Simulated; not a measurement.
These are results of DFT PBE, scalar-relativistic, plane waves, PAW, not measurements. Settings: cutoff 420 eV, Γ-centred meshes spaced at most about 0.3 Å⁻¹, and about 0.25 Å⁻¹ or finer for metals (2π included), Gaussian smearing. Spin is collinear in cells that carry moments; the others ran without spin or lost their moments.

Temperature and zero-point effects are left out.

Compare these two cells of HfNbF3, each relaxed at this level.

1. (parallel moments up to 2.7 μB)

```cif
data_structure
_symmetry_space_group_name_H-M 'P6/mmm'
_symmetry_Int_Tables_number 191
_cell_length_a 4.3901
_cell_length_b 4.3901
_cell_length_c 6.0798
_cell_angle_alpha 90.000
_cell_angle_beta 90.000
_cell_angle_gamma 120.000
_cell_volume 101.48
loop_
_atom_site_label
_atom_site_type_symbol
_atom_site_symmetry_multiplicity
_atom_site_Wyckoff_symbol
_atom_site_fract_x
_atom_site_fract_y
_atom_site_fract_z
_atom_site_occupancy
Hf1 Hf 1 b 0.00000 0.00000 0.50000 1
Nb1 Nb 1 a 0.00000 0.00000 0.00000 1
F1 F 3 g 0.50000 0.00000 0.50000 1
```

2. (no moments)

```cif
data_structure
_symmetry_space_group_name_H-M 'P6/mmm'
_symmetry_Int_Tables_number 191
_cell_length_a 4.3794
_cell_length_b 4.3794
_cell_length_c 5.5510
_cell_angle_alpha 90.000
_cell_angle_beta 90.000
_cell_angle_gamma 120.000
_cell_volume 92.20
loop_
_atom_site_label
_atom_site_type_symbol
_atom_site_symmetry_multiplicity
_atom_site_Wyckoff_symbol
_atom_site_fract_x
_atom_site_fract_y
_atom_site_fract_z
_atom_site_occupancy
Hf1 Hf 1 b 0.00000 0.00000 0.50000 1
Nb1 Nb 1 a 0.00000 0.00000 0.00000 1
F1 F 3 f 0.50000 0.00000 0.00000 1
```

Question: Which placement of the atoms is lower in energy, and by how much?

Answer: Cell 1 is lower, by 0.30 eV/atom. The two share one framework of sites and differ in which element sits where. Cell 1 has space group P6/mmm (No. 191), 20.3 Å³/atom and no gap on its mesh; cell 2 has space group P6/mmm (No. 191), 18.4 Å³/atom and no gap. Counting F atoms around Hf and Nb (those within 1.25 times the shortest such distance or 1.15 times the sum of covalent radii, 1.27 where that leaves under three; the shortest distance is added where it exceeds 1.18 times the sum of covalent radii), cell 1 has Hf 6, Nb 12 from 3.7 Å and cell 2 has Hf 12 from 3.5 Å, Nb 6. Their magnetic states differ too, which can make part of the margin. The lower one is the more open, so pressure narrows the difference. Both come from invented guesses. The lowest form computed isn't among them: it has space group Amm2 (No. 38), 14.9 Å³/atom and lies 0.97 eV/atom below the best shown.

Spin–orbit coupling, which can matter for Hf, is left out. A magnetic state wasn't ruled out in cells without spin, among them P6/mmm at 18.4 Å³/atom. Another magnetic order may lie lower.
